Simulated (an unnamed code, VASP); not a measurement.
# Two plane-wave programs on WS2

```
CELL_PARAMETERS angstrom
3.12363 0.00000 0.00000
-1.56182 2.70514 0.00000
0.00000 0.00000 24.54000
ATOMIC_POSITIONS crystal
S 0.66667 0.33333 0.31450
S 0.66667 0.33333 0.44243
W 0.33333 0.66667 0.37859
```

Alike in both runs: task single point; functional PBEsol; dispersion D3(BJ); k mesh 12 × 12 × 1; occupations gaussian, width 0.04 eV; no spin polarisation.

|  | VASP | unnamed code |
| --- | --- | --- |
| version | VASP 6.6.1 | unnamed code |
| potentials or method | VASP PAW PBE potentials, release 64 (S, W_sv) | scalar-relativistic, plane waves, PAW |
| plane-wave cutoff (eV) | 520 | 420 |
| valence electrons in the cell | 26 | 26 |

|  | VASP | unnamed code | unnamed code less VASP |
| --- | --- | --- | --- |
| gap on the k mesh at the Fermi level (eV) | 2.00 | 2.00 | -0.001 |
| least direct gap on the mesh (eV) | 2.03 | 2.03 | -0.005 |
| rms of the force components (eV/Å) | 0.055 | 0.049 | -0.0068 |

With one functional, cell and mesh, what is left measures potentials, basis and numerics.

Caveats: the PAW data sets were made with another functional, which shifts forces and pressure a little (VASP); spin-orbit coupling is left out, which moves the levels of the heavy elements. PBEsol gaps usually lie below the measured ones, often by a third to a half.

Cost of the runs:

- unnamed code: 2.3 s of wall time on 2 threads of an AMD EPYC 9R45 (Zen 5), started by `dft run input.yaml --threads 2 --pin off --max-ram 5120MiB --backend cpu --events-out ev --progress --plain --runs-dir out`.

Each time is that of a single run on a host shared with other jobs, which can slow it. A time includes anything else that the run computed. The unnamed code was a development build. These times show the scale of the cost.
